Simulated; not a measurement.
CrSeBr, a cell with some sites substituted

```
Cr Se Br
1.0
     4.16294    0.00220    0.02278
     0.00184    3.55472    0.01605
     0.04930    0.04151    9.19396
Cr Se Br
2 2 2
Direct
  0.24704 0.25197 0.10421
  0.75948 0.74843 0.89084
  0.24900 0.76901 0.96383
  0.73897 0.24298 0.03354
  0.26196 0.77413 0.31896
  0.70678 0.25350 0.68849
```

Single point with PBE, non-collinear spin. Cutoff 420 eV, PAW datasets, 4×5×2 Γ-centred k mesh, gaussian filling (width 0.1624 eV).

Magnetic state (reached from a saved solution, and it need not be the lowest): Cr1 along (-0.87, 0.30, 0.39), Cr2 along (-0.87, 0.30, 0.39).

Which atom feels the largest force, and which way?

The largest is on Cr1: 7.32 eV/Å, components (-1.15, 1.13, 7.14). It makes 116° with the line to a nearest neighbour, Se4 at 2.14 Å.

How large are the moments?

Cr1 2.58, Cr2 2.59 μB of spin moment in Bader basins; net size 5.58 μB a cell.

Is the cell too large or too small?

The pressure is 27.4 GPa (compression positive), so with the atoms held at these fractions the cell would first expand; the forces are large, so a full relaxation may end otherwise. The principal stresses 15.8, 23.8, 42.8 GPa differ, so its shape would change too.

Is there a gap?

It is a metal, with about 2.3 states/eV a cell as the mean within 0.25 eV of the Fermi level, mostly Cr d (79 %).

Origin: a cell with some sites substituted, so it need not be a known compound. Caveats: semilocal functionals often miss the gap of such magnets; the k mesh is coarse if the cell is a metal; atoms or cell far from equilibrium; wide smearing.

Run time, from a saved density: 62 s on 2 threads of AMD EPYC 9R14 (Zen 4), with other jobs on the host, peak memory 0.96 GiB. The time holds forces, stress, Bader, DOS, ELF.
